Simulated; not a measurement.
Input of a run:

File input.yaml:

```yaml
crystal:
  lattice:
    - [3.30628789, 0.0, 0.0]
    - [0.0, 3.35484189, 0.0]
    - [0.0, 0.0, 2.94334259]
  atoms:
    - { symbol: Zr, position: [0.0, 0.5, 0.14302014] }
    - { symbol: B, position: [0.5, 0.0, 0.76846692] }
hamiltonian:
  xc: pbe
  pseudopotentials: { kind: paw }
kpoints:
  mp_grid: { grid: [8, 8, 9] }
scf:
  occupations: { method: gaussian, width: 0.029 }
output:
  forces: true
  stress: true
  eigenvalues: true
```

Potentials or basis: built-in PAW.

Launch:

```sh
$ dft run input.yaml --threads 2 --pin off --max-ram 5632MiB --backend cpu --events-out ev --progress --plain --runs-dir out
```

Problem. Estimate the pressure.

Solution. -16.2 GPa.

Problem. Estimate the largest force.

Solution. 0.210 eV/Å.

Problem. Predict the band gap on the k mesh.

Solution. None (metal or under the smearing width).

Forces in eV/Å, atoms in the order of the input:
```
Zr   0.000  0.000  0.210
B    0.000  0.000 -0.210
```

Caveat: so large a pressure means that the cell lies far from this level's equilibrium, or that cutoff or potentials fall short.

Timing: the PBE single point behind this (2 atoms in its input) took 6.4 s on 2 threads of Intel Xeon at 2.5 GHz (Skylake/Cascade Lake), with a peak memory of 0.38 GiB. The host was shared, so the time is rough. The program was a development build.
